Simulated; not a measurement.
The cell was built from the rocksalt type and relaxed in the same program, and has space group Fm-3m; it needn't be a known or the stable phase.

CsI: DFT, PBE, all-electron LAPW, scalar-relativistic.

Command: `dft run input.yaml --threads 1 --pin off --max-ram 2048MiB --backend cpu --events-out ev --progress --plain --runs-dir out` The run took 19 s on 1 thread of Arm Neoverse V2, with other jobs on the host, peak memory 0.32 GiB.

```yaml
crystal:
  lattice:
    - [0.0, 3.9271011332, 3.9271011332]
    - [3.9271011332, 0.0, 3.9271011332]
    - [3.9271011332, 3.9271011332, 0.0]
  atoms:
    - { symbol: Cs, position: [0.0, 0.0, 0.0] }
    - { symbol: I, position: [0.5, 0.5, 0.5] }
kpoints:
  mp_grid: { grid: [9, 9, 9] }
  band_path:
    path:
      - [0.0, 0.0, 0.0]
      - [0.5, 0.0, 0.5]
      - [0.625, 0.25, 0.625]
      - [0.375, 0.375, 0.75]
      - [0.0, 0.0, 0.0]
      - [0.5, 0.5, 0.5]
      - [0.5, 0.25, 0.75]
      - [0.5, 0.0, 0.5]
    npoints: 14
scf:
  occupations: { method: fermi_dirac, width: 0.05 }
hamiltonian:
  xc: pbe
  pseudopotentials: { kind: all_electron, lapw: { basis_error: 0.00025 } }
output:
  forces: true
  stress: true
  eigenvalues: true
  populations: true
  dos: { projected: true, de: 0.2, e_range: [-14, 8] }
```

Output:

```
Cs: projections on atomic orbitals take those of the free atom 1s2 2s2 2p6 3s2 3p6 3d10 4s2 4p6 4d10 5s2 5p6 6s1, of charge +0.00 (hamiltonian.pseudopotentials.projection_atoms)
I: projections on atomic orbitals take those of the free atom 1s2 2s2 2p6 3s2 3p6 3d10 4s2 4p6 4d10 5s2 5p5, of charge +0.00 (hamiltonian.pseudopotentials.projection_atoms)
LAPW: plane waves up to 5.338 Å⁻¹, error target 2.5e-4 eV per atom; small_component_spin mean_spin; I in spheres of 1.962 Å, 25 of its electrons in bands, Dirac shells []; Cs in spheres of 1.965 Å, 25 of its electrons in bands, Dirac shells []
Engine: dft
Pseudopotentials: kind: all_electron
Pseudopotential: Cs, LAPW, valence charge 25, Koelling and Harmon's equation, gaussian nucleus
Pseudopotential: I, LAPW, valence charge 25, Koelling and Harmon's equation, gaussian nucleus
Functional definition: PBE
  parameter kappa = 0.804
  parameter beta = 0.06672455060314922
  exchange = pbe_x(kappa = kappa, mu = beta*pi^2/3)
  correlation = pbe_c(beta = beta)
Crystal: 2 atoms, lattice volume = 121.128 Å³
Basis set: ecut = 108.58168322735317 eV, 331 PW (Γ), exchange–correlation at level 2
Bands: 30, of which v1, the nominal top of the filled ones, is band 25 counted from 1 (24 counted from 0)
Symmetry: 48 space group operations
Space group: Fm-3m (ITA 225), of the structure as read, at distance tolerance 4.9e-5 Å
k-points: 35 of 729
Non-local potential: Cs, projectors of the file, none
Non-local potential: I, projectors of the file, none
Initial density: superposition of atomic densities (chi_scale 0.1, normalization cell, long waves kept (reshape's long-wave potential 0.00 eV rms))
Initial wavefunctions: plane waves of lowest kinetic energy (no species holds an atomic orbital)
Functional: x = pbe(κ = 0.804, μ = 0.2195149727645171), c = pbe(β = 0.06672455060314922)
iter 1 solved again at ethr=6.98e-4 eV; its pass at ethr=1.00e-1 eV (dr2=3.49e-1 eV) is discarded
SCF iter   1: F=—  HF=-405530.721448 eV  |F-HF|=—  |Δ(HF+E_count)|=         —  Δρ=8.93e-3  dr2=3.49e-1  ethr=6.98e-4  ⟨swp⟩=2.7  Hψ=6158  notcnv=0
preconditioner: auto → Resta (q_TF=auto, 2.354 Å⁻¹)  ε∞=2.3  [insulator: Δε(μ)=4.261 eV  Ē_g=11.072 eV  σ=0.050 eV  W_gap=1.00  n_scr=26 (ndim 8)  ℏωp=12.6 eV  f_vac=0.283  D(μ)=0.00/eV (n_scr^D=0)  ε∞_Penn≈2.3]
SCF iter   2: F=—  HF=-405530.553017 eV  |F-HF|=—  |Δ(HF+E_count)|=   1.68e-1  Δρ=4.50e-3  dr2=9.34e-2  ethr=6.98e-4  ⟨swp⟩=2.1  Hψ=3564  notcnv=0
SCF iter   3: F=—  HF=-405530.564235 eV  |F-HF|=—  |Δ(HF+E_count)|=   1.12e-2  Δρ=2.37e-3  dr2=2.67e-2  ethr=1.87e-4  ⟨swp⟩=2.0  Hψ=3539  notcnv=0
iter 4 solved again at ethr=1.77e-6 eV; its pass at ethr=5.35e-5 eV (dr2=8.83e-4 eV) is discarded
SCF iter   4: F=—  HF=-405530.578544 eV  |F-HF|=—  |Δ(HF+E_count)|=         —  Δρ=4.78e-4  dr2=8.85e-4  ethr=1.77e-6  ⟨swp⟩=2.0  Hψ=5695  notcnv=0
the basis was enlarged: its passes take 238.1 KiB over the memory plan, 1 of 1 planned eigensolver slots
SCF iter   5: F=—  HF=-405530.580117 eV  |F-HF|=—  |Δ(HF+E_count)|=   1.57e-3  Δρ=1.08e-4  dr2=2.15e-5  ethr=1.77e-6  ⟨swp⟩=3.0  Hψ=3684  notcnv=0
SCF iter   6: F=—  HF=-405530.580252 eV  |F-HF|=—  |Δ(HF+E_count)|=   1.36e-4  Δρ=2.84e-5  dr2=2.22e-6  ethr=4.30e-8  ⟨swp⟩=3.0  Hψ=3627  notcnv=0
SCF iter   7: F=—  HF=-405530.580267 eV  |F-HF|=—  |Δ(HF+E_count)|=   1.44e-5  Δρ=1.10e-5  dr2=4.32e-7  ethr=4.43e-9  ⟨swp⟩=3.0  Hψ=3602  notcnv=0
SCF iter   8: F=-405530.580269 eV  HF=-405530.580269 eV  |F-HF|=1.12e-7  |Δ(HF+E_count)|=   2.00e-6  Δρ=3.14e-6  dr2=3.24e-8  ethr=8.64e-10  ⟨swp⟩=3.0  Hψ=3608  notcnv=0
SCF 1 converged in 8 iterations: F = -405530.580269 eV  dr2 = 3.24e-8
NSCF: frozen V_eff on 99 k-points
SCF converged after 8 iterations
Free energy (F): -405530.580269 eV
Harris-Foulkes:  -405530.580269 eV  (|F-HF|=1.12e-7)
Internal energy: -405530.580269 eV  (E = F + TS)
E sigma→0 (E₀):  -405530.580269 eV
Fermi energy:    5.276973 eV
--- Per-component energies (eV) ---
  E_band       = -3028.353933
  E_kinetic    = 430197.327468
  E_xc         = -10182.328446
  E_electrostatic = -825545.579290  (all electrons and nuclei)
  E_smearing   = -0.000000  (= −TS)
  E_closure    = 0.000000  (closes the sum)
  E_atoms      = -405525.091687  (free atoms, spherical and without spin; not in F)
  Σ components = -405530.580269   (vs F -405530.580269, Δ=0.00e0)
  Basis errors (estimates in eV, not in F): energy 1.2e-4 per atom: plane waves 1.0e-4 (5.3e-5 summed), levels above the bands 4.3e-39, relativity 1.2e-8, radial functions 1.2e-5, core shells 2.2e-7; eigenvalues (radial functions only) 9.3e-7; not estimated: angular momenta, meshes, grids; target (lapw.basis_error) 2.5e-4; muffin-tin radii I 1.962 Å, Cs 1.965 Å
--- Forces (eV/Å), atoms counted from 1 ---
  atom   1  Cs    -0.00000000    -0.00000000    -0.00000000
  atom   2  I      0.00000000    -0.00000000    -0.00000000
  max |Σ_I F_I| component: 3.41e-30 eV/Å
--- Stress (GPa, compression-positive) ---
        0.005373       0.000000       0.000000
        0.000000       0.005373       0.000000
        0.000000       0.000000       0.005373
  P = ⅓ Tr σ = 0.0054 GPa (0.054 kbar)
--- Band table (eV; the first three rows and the last of 35) ---
  k-point 0: bands = ["-169.5179", "-150.6782", "-150.6782", "-150.6782", "-116.5089", "-116.5089", "-116.5089", "-64.2023", "-64.2023", "-64.2023", "-64.2007", "-64.2007", "-39.3036", "-39.3036", "-39.3019", "-39.3019", "-39.3019", "-16.7449", "-6.9391", "-3.5423", "-3.5423", "-3.5423", "3.2335", "3.2335", "3.2335", "7.1034", "8.9104", "8.9104", "8.9104", "9.4511"]
  k-point 1: bands = ["-169.5179", "-150.6782", "-150.6782", "-150.6782", "-116.5089", "-116.5089", "-116.5089", "-64.2023", "-64.2023", "-64.2023", "-64.2007", "-64.2007", "-39.3036", "-39.3036", "-39.3019", "-39.3019", "-39.3019", "-16.7441", "-6.9433", "-3.5427", "-3.5427", "-3.5380", "3.1240", "3.1943", "3.1943", "7.3447", "8.8830", "9.0218", "9.0218", "9.6119"]
  k-point 2: bands = ["-169.5179", "-150.6782", "-150.6782", "-150.6782", "-116.5089", "-116.5089", "-116.5089", "-64.2023", "-64.2023", "-64.2023", "-64.2007", "-64.2007", "-39.3036", "-39.3036", "-39.3019", "-39.3019", "-39.3019", "-16.7422", "-6.9537", "-3.5438", "-3.5438", "-3.5270", "2.8814", "3.0990", "3.0990", "7.9505", "8.9050", "9.3460", "9.3460", "10.0638"]
  k-point 34: bands = ["-169.5179", "-150.6782", "-150.6782", "-150.6782", "-116.5089", "-116.5089", "-116.5089", "-64.2023", "-64.2023", "-64.2023", "-64.2007", "-64.2007", "-39.3036", "-39.3036", "-39.3019", "-39.3019", "-39.3019", "-16.7364", "-6.9310", "-3.6419", "-3.6356", "-3.5286", "2.8236", "2.9894", "3.0367", "8.7193", "9.1809", "9.8099", "10.1598", "11.3795"]
--- Löwdin populations: 2 sites ---
  site symbol       q [e]
     0     Cs     54.2490
     1      I     53.6914
  spilling = 0.000552 (of n_electrons = 108.000000)
```

populations.tsv:

```
# site	symbol	l	j	q
# orbitals = lowdin
# n_electrons = 108.000000
# spilling = 0.000552
# projection_atom_Cs: 1s2 2s2 2p6 3s2 3p6 3d10 4s2 4p6 4d10 5s2 5p6 6s1
# projection_atom_I: 1s2 2s2 2p6 3s2 3p6 3d10 4s2 4p6 4d10 5s2 5p5
0	Cs	0_1S	-	2.000000
0	Cs	0_2S	-	1.999996
0	Cs	0_3S	-	1.999949
0	Cs	0_4S	-	1.999408
0	Cs	0_5S	-	1.987593
0	Cs	0_6S	-	0.272290
0	Cs	1_2P	-	6.000000
0	Cs	1_3P	-	5.999999
0	Cs	1_4P	-	5.999956
0	Cs	1_5P	-	5.989803
0	Cs	2_3D	-	10.000000
0	Cs	2_4D	-	9.999994
1	I	0_1S	-	2.000000
1	I	0_2S	-	1.999982
1	I	0_3S	-	1.999743
1	I	0_4S	-	1.996928
1	I	0_5S	-	1.924947
1	I	1_2P	-	6.000000
1	I	1_3P	-	5.999995
1	I	1_4P	-	5.999599
1	I	1_5P	-	5.770307
1	I	2_3D	-	10.000000
1	I	2_4D	-	9.999919
```
